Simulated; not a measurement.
## Wurtzite alloy of ZnO and CdO (24 of 48 Zn sites exchanged), 96 atoms

PAW, plane waves. PBEsol relaxation of cell lengths and atoms (angles held) at the single k point (¼, ¼, ¼) without its symmetry partners; single points on the relaxed atoms at the single k point (¼, ¼, ¼) without its symmetry partners, onto which points of the small cell's zone fold. Arrangement: quasirandom. No spin–orbit coupling unless named.

Relaxed structure:

```yaml
crystal:
  lattice:
    - [10.24414, 0.00000, 0.00000]
    - [0.00000, 11.80636, 0.00000]
    - [0.00000, 0.00000, 10.91307]
  atoms:
    - { symbol: Zn, position: [0.16384, 0.08146, 0.25375] }
    - { symbol: Zn, position: [0.99650, 0.34045, 0.73120] }
    - { symbol: Zn, position: [0.50030, 0.09133, 0.24664] }
    - { symbol: Zn, position: [0.15498, 0.58874, 0.74540] }
    - { symbol: Zn, position: [0.99271, 0.83296, 0.25241] }
    - { symbol: Zn, position: [0.99927, 0.82355, 0.74532] }
    - { symbol: Zn, position: [0.83548, 0.08171, 0.25592] }
    - { symbol: Zn, position: [0.67403, 0.33683, 0.24566] }
    - { symbol: Zn, position: [0.50961, 0.57873, 0.25164] }
    - { symbol: Zn, position: [0.32860, 0.82886, 0.74969] }
    - { symbol: Zn, position: [0.83309, 0.58659, 0.25405] }
    - { symbol: Zn, position: [0.84179, 0.58842, 0.73923] }
    - { symbol: Zn, position: [0.67354, 0.82760, 0.73723] }
    - { symbol: Zn, position: [0.99979, 0.16998, 0.49585] }
    - { symbol: Zn, position: [0.32555, 0.17194, 0.49108] }
    - { symbol: Zn, position: [0.33719, 0.16734, 0.00952] }
    - { symbol: Zn, position: [0.15792, 0.41738, 0.50747] }
    - { symbol: Zn, position: [0.99389, 0.66391, 0.49930] }
    - { symbol: Zn, position: [0.99380, 0.67018, 0.99460] }
    - { symbol: Zn, position: [0.66428, 0.16990, 0.01646] }
    - { symbol: Zn, position: [0.50262, 0.40753, 0.01073] }
    - { symbol: Zn, position: [0.83698, 0.42547, 0.49858] }
    - { symbol: Zn, position: [0.67802, 0.66653, 0.49738] }
    - { symbol: Zn, position: [0.84139, 0.91134, 0.50102] }
    - { symbol: Cd, position: [0.16297, 0.08275, 0.74573] }
    - { symbol: Cd, position: [0.99364, 0.33251, 0.26113] }
    - { symbol: Cd, position: [0.49848, 0.08028, 0.75499] }
    - { symbol: Cd, position: [0.33175, 0.33068, 0.24671] }
    - { symbol: Cd, position: [0.32963, 0.33347, 0.75003] }
    - { symbol: Cd, position: [0.15596, 0.59018, 0.24793] }
    - { symbol: Cd, position: [0.83792, 0.07814, 0.74761] }
    - { symbol: Cd, position: [0.67615, 0.33483, 0.75651] }
    - { symbol: Cd, position: [0.50543, 0.58943, 0.74538] }
    - { symbol: Cd, position: [0.33568, 0.83652, 0.24522] }
    - { symbol: Cd, position: [0.67063, 0.83209, 0.25844] }
    - { symbol: Cd, position: [0.99878, 0.16840, 0.00380] }
    - { symbol: Cd, position: [0.16450, 0.41680, 0.98312] }
    - { symbol: Cd, position: [0.67393, 0.16714, 0.48440] }
    - { symbol: Cd, position: [0.50393, 0.41399, 0.48722] }
    - { symbol: Cd, position: [0.33150, 0.65965, 0.49981] }
    - { symbol: Cd, position: [0.33193, 0.65794, 0.99585] }
    - { symbol: Cd, position: [0.15437, 0.92037, 0.49721] }
    - { symbol: Cd, position: [0.16202, 0.91637, 0.00147] }
    - { symbol: Cd, position: [0.83604, 0.42192, 0.99636] }
    - { symbol: Cd, position: [0.66947, 0.66058, 0.99846] }
    - { symbol: Cd, position: [0.50214, 0.92512, 0.50348] }
    - { symbol: Cd, position: [0.50444, 0.92068, 0.99265] }
    - { symbol: Cd, position: [0.83187, 0.91466, 0.00000] }
    - { symbol: O, position: [0.99884, 0.15593, 0.20320] }
    - { symbol: O, position: [0.99855, 0.18094, 0.67654] }
    - { symbol: O, position: [0.32848, 0.15157, 0.19058] }
    - { symbol: O, position: [0.33374, 0.16432, 0.67008] }
    - { symbol: O, position: [0.15989, 0.41743, 0.18224] }
    - { symbol: O, position: [0.15602, 0.42827, 0.69000] }
    - { symbol: O, position: [0.97996, 0.67738, 0.17860] }
    - { symbol: O, position: [0.99979, 0.66788, 0.68019] }
    - { symbol: O, position: [0.67216, 0.16936, 0.20252] }
    - { symbol: O, position: [0.66722, 0.16515, 0.68215] }
    - { symbol: O, position: [0.51325, 0.41791, 0.19482] }
    - { symbol: O, position: [0.50328, 0.41594, 0.68489] }
    - { symbol: O, position: [0.34900, 0.65678, 0.19784] }
    - { symbol: O, position: [0.31818, 0.66825, 0.70169] }
    - { symbol: O, position: [0.14982, 0.91981, 0.20385] }
    - { symbol: O, position: [0.16294, 0.90262, 0.69900] }
    - { symbol: O, position: [0.82610, 0.42846, 0.19551] }
    - { symbol: O, position: [0.84207, 0.42988, 0.68034] }
    - { symbol: O, position: [0.66929, 0.65701, 0.19794] }
    - { symbol: O, position: [0.68428, 0.66892, 0.67950] }
    - { symbol: O, position: [0.50777, 0.93299, 0.19396] }
    - { symbol: O, position: [0.49959, 0.89896, 0.70353] }
    - { symbol: O, position: [0.84316, 0.92471, 0.19880] }
    - { symbol: O, position: [0.83982, 0.90246, 0.68380] }
    - { symbol: O, position: [0.16250, 0.09763, 0.43551] }
    - { symbol: O, position: [0.18212, 0.09234, 0.94476] }
    - { symbol: O, position: [0.99638, 0.33528, 0.46024] }
    - { symbol: O, position: [0.99490, 0.33007, 0.91138] }
    - { symbol: O, position: [0.48479, 0.09718, 0.42729] }
    - { symbol: O, position: [0.50247, 0.10118, 0.95492] }
    - { symbol: O, position: [0.31410, 0.33520, 0.44862] }
    - { symbol: O, position: [0.34660, 0.32577, 0.95396] }
    - { symbol: O, position: [0.14861, 0.57544, 0.44799] }
    - { symbol: O, position: [0.14754, 0.59254, 0.92773] }
    - { symbol: O, position: [0.98743, 0.81998, 0.43328] }
    - { symbol: O, position: [0.99784, 0.82386, 0.92584] }
    - { symbol: O, position: [0.85238, 0.07100, 0.43934] }
    - { symbol: O, position: [0.81539, 0.09146, 0.94718] }
    - { symbol: O, position: [0.68910, 0.34289, 0.42633] }
    - { symbol: O, position: [0.65887, 0.32639, 0.95713] }
    - { symbol: O, position: [0.51828, 0.59335, 0.43326] }
    - { symbol: O, position: [0.50187, 0.56041, 0.94423] }
    - { symbol: O, position: [0.33091, 0.83486, 0.44359] }
    - { symbol: O, position: [0.33327, 0.83141, 0.93098] }
    - { symbol: O, position: [0.83615, 0.58448, 0.43634] }
    - { symbol: O, position: [0.84637, 0.59053, 0.91935] }
    - { symbol: O, position: [0.68003, 0.83061, 0.45783] }
    - { symbol: O, position: [0.66768, 0.82810, 0.91793] }
```

What are the mean bond lengths by pair (pairs within 1.2 times the sum of covalent radii, less contacts 15 % beyond the pair's median; cation–cation pairs of compounds aside; long ionic contacts are cut short by that bound)?

Cd–O 2.180 ± 0.018 Å (standard deviation, 96 bonds); O–Zn 1.984 ± 0.019 Å (standard deviation, 96 bonds).

What gap lies between the top filled and the lowest empty level in the single points?

r²SCAN 1.49 eV (5.4 s on NVIDIA GB200). Away from Γ this isn't the crystal's band gap.
